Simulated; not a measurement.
Theory: DFT PBE, scalar-relativistic, plane waves, PAW, and for the lanthanide a 4f-in-core norm-conserving potential. All cells share a 770 eV cutoff and Γ-centred k meshes spaced at most about 0.3 Å⁻¹ (about 0.25 or finer for metals, 2π included). No spin polarisation.

Each guess is relaxed in cell and atoms at zero pressure, on a coarse mesh first where it starts far from rest and then on a converged one. The steps can't lower the symmetry of the start, but it can rise. Energies are static (0 K, no zero-point motion).

Two unrelaxed guesses for SrErAs3:

A.

```yaml
crystal:
  lattice:
    - [5.20622, 0.00000, 0.00000]
    - [0.00000, 5.20622, 0.00000]
    - [0.00000, 0.00000, 5.20622]
  atoms:
    - { symbol: Sr, position: [0.00000, 0.00000, 0.00000] }
    - { symbol: Er, position: [0.50000, 0.50000, 0.50000] }
    - { symbol: As, position: [0.50000, 0.00000, 0.00000] }
    - { symbol: As, position: [0.00000, 0.50000, 0.00000] }
    - { symbol: As, position: [0.00000, 0.00000, 0.50000] }
```

B.

```yaml
crystal:
  lattice:
    - [3.16454, 1.82705, 4.46469]
    - [-3.16454, 1.82705, 4.46469]
    - [0.00000, -3.65409, 4.46469]
  atoms:
    - { symbol: Sr, position: [0.50000, 0.50000, 0.50000] }
    - { symbol: Er, position: [0.00000, 0.00000, 0.00000] }
    - { symbol: As, position: [0.00000, 0.00000, 0.50000] }
    - { symbol: As, position: [0.50000, 0.00000, 0.00000] }
    - { symbol: As, position: [0.00000, 0.50000, 0.00000] }
```

Task: Where do they end, and which end is lower?

Result: B ends lower, by 1.21 eV/atom. A: Pm-3m at 28.2 Å³/atom → Pm-3m (cubic perovskite type) at 31.2 Å³/atom; B: R-3m at 31.0 Å³/atom → R-3m at 29.8 Å³/atom. Counting As atoms around Er and Sr (those within 1.25 times the shortest such distance or 1.15 times the sum of covalent radii, 1.27 where that leaves under three; the shortest distance is added where it exceeds 1.18 times the sum of covalent radii), the end of A has Sr 6, Er 12 from 3.8 Å and the end of B has Sr 6, Er 6. End of A. Conventional cell: a = 5.386 Å. Around Sr lie 6 As at 2.69 Å; Er has 12 As at 3.81 Å; As is surrounded by 2 Sr at 2.69 Å, 4 Er at 3.81 Å and 8 As at 3.81 Å. End of B. Conventional cell: a = 6.368 Å, c = 12.711 Å. Sr is surrounded by 6 As at 3.18 Å; Er is surrounded by 6 As at 2.80 Å; around As lie 2 Er at 2.80 Å, 4 As at 3.18 Å and 2 Sr at 3.18 Å.

Ends held by symmetry can be saddle points.

The lanthanide is trivalent by construction, without f bands, f moments or other valences.
